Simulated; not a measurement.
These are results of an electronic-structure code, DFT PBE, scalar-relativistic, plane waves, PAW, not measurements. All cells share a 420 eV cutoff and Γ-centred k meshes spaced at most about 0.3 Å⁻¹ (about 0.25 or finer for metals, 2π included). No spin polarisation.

All energies are static (0 K, no zero-point motion).

Question: Which of these relaxed structures of LuBe3 is the lowest in energy?
A.

```cif
data_structure
_symmetry_space_group_name_H-M 'Fm-3m'
_symmetry_Int_Tables_number 225
_cell_length_a 5.8763
_cell_length_b 5.8763
_cell_length_c 5.8763
_cell_angle_alpha 90.000
_cell_angle_beta 90.000
_cell_angle_gamma 90.000
_cell_volume 202.92
loop_
_atom_site_label
_atom_site_type_symbol
_atom_site_symmetry_multiplicity
_atom_site_Wyckoff_symbol
_atom_site_fract_x
_atom_site_fract_y
_atom_site_fract_z
_atom_site_occupancy
Lu1 Lu 4 a 0.00000 0.00000 0.00000 1
Be1 Be 4 b 0.50000 0.00000 0.00000 1
Be2 Be 8 c 0.25000 0.75000 0.75000 1
```

B.

```cif
data_structure
_symmetry_space_group_name_H-M 'Pm-3m'
_symmetry_Int_Tables_number 221
_cell_length_a 3.8381
_cell_length_b 3.8381
_cell_length_c 3.8381
_cell_angle_alpha 90.000
_cell_angle_beta 90.000
_cell_angle_gamma 90.000
_cell_volume 56.54
loop_
_atom_site_label
_atom_site_type_symbol
_atom_site_symmetry_multiplicity
_atom_site_Wyckoff_symbol
_atom_site_fract_x
_atom_site_fract_y
_atom_site_fract_z
_atom_site_occupancy
Lu1 Lu 1 a 0.00000 0.00000 0.00000 1
Be1 Be 3 c 0.50000 0.00000 0.50000 1
```

C.

```cif
data_structure
_symmetry_space_group_name_H-M 'P6_3/mmc'
_symmetry_Int_Tables_number 194
_cell_length_a 5.9042
_cell_length_b 5.9042
_cell_length_c 3.6229
_cell_angle_alpha 90.000
_cell_angle_beta 90.000
_cell_angle_gamma 120.000
_cell_volume 109.37
loop_
_atom_site_label
_atom_site_type_symbol
_atom_site_symmetry_multiplicity
_atom_site_Wyckoff_symbol
_atom_site_fract_x
_atom_site_fract_y
_atom_site_fract_z
_atom_site_occupancy
Lu1 Lu 2 d 0.33333 0.66667 0.75000 1
Be1 Be 6 h 0.12153 0.24306 0.25000 1
```

Answer: C. The next of these, A, lies 122 meV/atom higher. Forms: C Ni3Sn (D0_19) type, P6_3/mmc; A BiF3 (D0_3) type, Fm-3m; B Cu3Au (L1_2) type, Pm-3m. Counting all near atoms (those within 1.25 times the shortest distance at each site; a plus sign parts nearer from farther groups): C has Lu 12, Be 6; A has Lu 8+6, Be 8+6; B has Lu 12, Be 12. All come from invented guesses.

Cells relaxed within their symmetry can be saddle points. Some types were kept out of the candidates beforehand, so the set may lack a known form.
